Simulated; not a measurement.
# antiAuCu3-structured La3In

Level of theory: DFT, PBE with spin–orbit coupling, two-component spinors; plane waves to 420 eV with PAW datasets, 8×8×8 k-mesh, Gaussian smearing of 0.05 eV; PAW files: the program's generated set soft_2.

```
La In
1.0
     5.07540    0.00000    0.00000
     0.00000    5.07540    0.00000
     0.00000    0.00000    5.07540
La In
3 1
Cartesian
  0.0000 2.5377 2.5377
  2.5377 2.5377 0.0000
  2.5377 0.0000 2.5377
  0.0000 0.0000 0.0000
```

The start was a prototype's sites filled with these elements; the Crystallography Open Database holds the compound in this structure.

The run above is the reference. The same cell was run again with other input settings; several of them aren't fit for production, so the rows show the settings' effect and aren't properties of the material.

```tsv
keys changed	outcome	ΔE (meV/atom)	P (GPa)	gap on the mesh (eV)	cell moment (μB)	largest force component (eV/Å)	SCF iterations	rough core-seconds	new warnings
none (reference)	converged	0.0	0.0	metal	0.00 (no moment typed)	0.000	–	–	–
basis.xc_grid: 2; scf.occupations.width: 0.05 → null; scf.occupations.method: "gaussian" → "tetrahedron"	converged	-1.0	0.0	metal	0.00 (no moment typed)	0.000	8	70	band table not solved further; tetrahedron derivatives may miss energy slope
scf.occupations.method: "gaussian" → "methfessel_paxton"; scf.occupations.width: 0.05 → 0.3; hamiltonian.hubbard: {"sites": [{"species": "La", "l": "f", "u_eff": 4.0}], "double_counting": "amf"}	converged	–	0.1	metal	0.00 (no moment typed)	0.000	8	190	filled band counts differ across k points
scf.occupations.method: "gaussian" → "cold"; scf.occupations.width: 0.05 → 0.005; kpoints.mp_grid.shift: [0.5, 0.5, 0.5]	converged	-3.7	-0.1	metal	0.00 (no moment typed)	0.000	8	70	–
scf.occupations.width: 0.05 → null; scf.occupations.method: "gaussian" → "tetrahedron"; scf.mixing.preconditioner: "resta"	converged	-1.0	0.0	metal	0.00 (no moment typed)	0.000	8	70	band table not solved further; tetrahedron derivatives may miss energy slope
kpoints.mp_grid.shift: [0.5, 0.5, 0.5]; scf.mixing.algorithm: "broyden"; scf.mixing.beta: 0.5	converged	-3.6	-0.1	metal	0.00 (no moment typed)	0.000	11	60	–
basis.ecutwfc: 420 → "300 eV"	converged	44.1	0.0	metal	0.00 (no moment typed)	0.000	8	50	cutoff below recommended
scf.mixing.preconditioner: "resta"; basis.ecutrho_ratio: 4 → 12	converged	0.0	0.0	metal	0.00 (no moment typed)	0.000	8	140	–
```

ΔE is the energy with the smearing extrapolated to zero. It is left out where the change alters the Hamiltonian or the spin treatment. The varied runs start from atomic densities (corrected by the program's trained start where that serves), with the default search for lower states unless a row changes it.

(1) What happens with these changes: scf.occupations.width: 0.05 → null; scf.occupations.method: "gaussian" → "tetrahedron"; basis.ecutrho_ratio: 4 → 6?

Answer:

(1) outcome converged, ΔE (meV/atom) -1.0, P (GPa) 0.0, gap on the mesh (eV) metal, cell moment (μB) 0.00 (no moment typed), largest force component (eV/Å) 0.000, SCF iterations 8, rough core-seconds 90, new warnings band table not solved further; tetrahedron derivatives may miss energy slope.

1 further run (cut off, refused for memory, with changed atoms or starts, or in doubt) is left out.

Hardware used for the timed runs behind this: 4 threads of Arm Neoverse V1. The hosts were shared, and the program was a development build.
